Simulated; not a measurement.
**TaBiO4: 17O NMR of the central transition**

Cell: an entry of the Crystallography Open Database (COD) whose atoms were relaxed with PBE, the cell held.

Space group Pnna (No. 52); a = 5.6384, b = 11.7730, c = 4.9608 Å.

```csv
site,Wyckoff,site symmetry,x,y,z
Ta,4d,2..,0.3622,0.2500,0.2500
Bi,4c,..2,0.2500,0.0000,0.7294
O9,8e,1,0.5845,0.9017,0.5847
O17,8e,1,0.1402,0.3073,0.5058
```

One atom of each set is listed.

All values are calculated (DFT, r2SCAN, plane waves and PAW, scalar-relativistic, 500 eV cutoff, Γ-centred 4×2×5 k-points, Fermi–Dirac smearing 0.02 eV), not measured.

17O has I = 5/2 and Q = -25.58 mb (Pyykkö 2018); at 21.1 T its Larmor frequency is ν₀ = 121.8 MHz. Only the quadrupole interaction is simulated: positions count from each site's isotropic chemical shift, and J coupling is left out, as are shift anisotropy and dipolar coupling, which fast spinning averages.

The O sites: O9 (8 atoms; 1 Ta at 1.99 Å, 2 Bi at 2.15–2.33 Å); O17 (8 atoms; 2 Ta at 1.91–2.09 Å, angle 140°; also 1 Bi at 2.69 Å).

Fitted components of the simulated spectrum:

```tsv
component	|C_Q| (MHz)	η
A	0.815	0.99
B	3.38	0.96
```

Question: Which site most likely gives which component?

Answer: By the calculation, A is O17, B is O9. Like point charges on the first shell alone (each adding as 1/d³) would put O17 above O9: the kind of neighbour, the covalent part of each bond and the atoms beyond the first shell count as well.

The largest force is 0.4 eV/Å, so the atoms aren't at the calculated equilibrium and relaxing them would move these values. Without spin–orbit coupling the gradients at and beside Bi and Ta can be off by some per cent, at some sites by more.

The run took 3 min of wall time (3.1 min of CPU time) and 1.6 GiB at its peak, on 1 thread of Arm Neoverse V1 (aarch64; 8 cores open to the job, memory cap 3.0 GiB, no GPU), a shared host with a load of 0.3 a core.
